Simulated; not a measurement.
Level of theory: DFT PBE, scalar-relativistic, plane waves, PAW. Settings: cutoff 420 eV, Γ-centred meshes spaced at most about 0.3 Å⁻¹, and about 0.25 Å⁻¹ or finer for metals (2π included), Gaussian smearing. No spin polarisation.

These are static total energies at zero pressure.

Two forms of TaAl4 were relaxed alike.

A.

Space group I4mm (No. 107). a = 6.237 Å, b = 6.237 Å, c = 5.794 Å, α = 90.00°, β = 90.00°, γ = 90.00°
```tsv
atom	site	symmetry	x	y	z
Ta	2a	4mm	0.0000	0.0000	0.9793
Al	8c	..m	0.2363	0.7637	0.2553
```

B.

Space group Im-3m (No. 229). a = 6.100 Å, b = 6.100 Å, c = 6.100 Å, α = 90.00°, β = 90.00°, γ = 90.00°
```
atom  site  symmetry       x       y       z
  Ta    2a      m-3m  0.0000  0.0000  0.0000
  Al    8c      .-3m  0.2500  0.2500  0.2500
```

Problem. Which is lower in energy, and by how much?

Solution. A is lower, by 9 meV/atom. A has space group I4mm (No. 107), 22.5 Å³/atom and no gap on its mesh; B has space group Im-3m (No. 229), 22.7 Å³/atom and no gap. Counting all near atoms (those within 1.25 times the shortest distance at each site; a plus sign parts nearer from farther groups), A has Ta 8, Al 6 and B has Ta 8, Al 2+6. Even the lower one lies +0.26 eV/atom against the reference forms of the elements (uncorrected), so neither is stable at this level. Origin: A, invented, then shaken at random and relaxed again; B, invented. Shaken at random and relaxed again, B falls into A, 9 meV/atom lower, so it is a saddle point or a shallow minimum. The lowest form computed isn't among them: it has Ta and Al ordered on fcc sites, space group R-3m (No. 166), 17.0 Å³/atom and lies 293 meV/atom below the best shown.

For metals, differences of a few meV/atom aren't resolved. These runs have no spin–orbit coupling, which can matter for Ta. Cells without such a test can be saddle points. Some structure types and database cells were kept out of the candidates from the start, so a known form may be missing.
